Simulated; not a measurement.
This guess for Zr2S is about to be relaxed.

```
CELL_PARAMETERS angstrom
3.04558 0.00000 0.00000
-1.52279 2.63755 0.00000
0.00000 0.00000 7.59042
ATOMIC_POSITIONS crystal
Zr 0.00000 0.00000 0.75508
Zr 0.00000 0.00000 0.24492
S 0.00000 0.00000 0.00000
```

All numbers below come from DFT PBE, scalar-relativistic, plane waves, PAW. Cutoff 420 eV, Gaussian smearing, Γ-centred meshes. Cell and atoms relax first on a coarse mesh and then on a finer one. In between, the cell is made exact in the group found at 0.06 Å. In metals the finer mesh still leaves noise of several meV/atom or more. The steps can't lower the symmetry of their start. No spin polarisation in the relaxation; trial moments died out in a coarse test.

A guess keeps its type if space group and coordination stay and the shape of the cell changes little (axis ratios within about 15 %, angles within 6°); the volume may change.

Question: Does it keep its structure type, or change into something else?

Answer: It keeps its type. The symmetry stays P6/mmm (No. 191). The volume per atom grows by 16.8 %, from 20.3 to 23.7 Å³. The shortest distance goes from 1.86 Å (Zr–S) to 2.35 Å (Zr–S). The ratio c/a of the conventional cell changes by a factor of 0.97. Counting neighbours within 15 % of an atom's shortest distance, the start has S 2, Zr 1 and the end S 2, Zr 1.

The last run used an 18×18×6 mesh (in the run's order of axes) for its 3-atom cell and Gaussian smearing of 0.10 eV. Symmetry constrained the relaxation, so the result can be a saddle point. Another cell of Zr2S relaxed alike, in P-3m1, lies 1.11 eV/atom lower, so this cell isn't the stable form at this level.

Wall times with 3 atoms in the input, where recorded: PBE single point (2 runs), 1.5 to 4.5 s each; PBE cell relaxation (3 runs), 12 s to 1.9 min each. They ran on one thread of Arm Neoverse V2. Launch command: `dft run input.yaml --threads 1 --pin off --max-ram 2560MiB --backend cpu --events-out ev --progress --plain --runs-dir out`. This isn't a like-for-like benchmark. The hosts were shared with other jobs. The program was a development build.
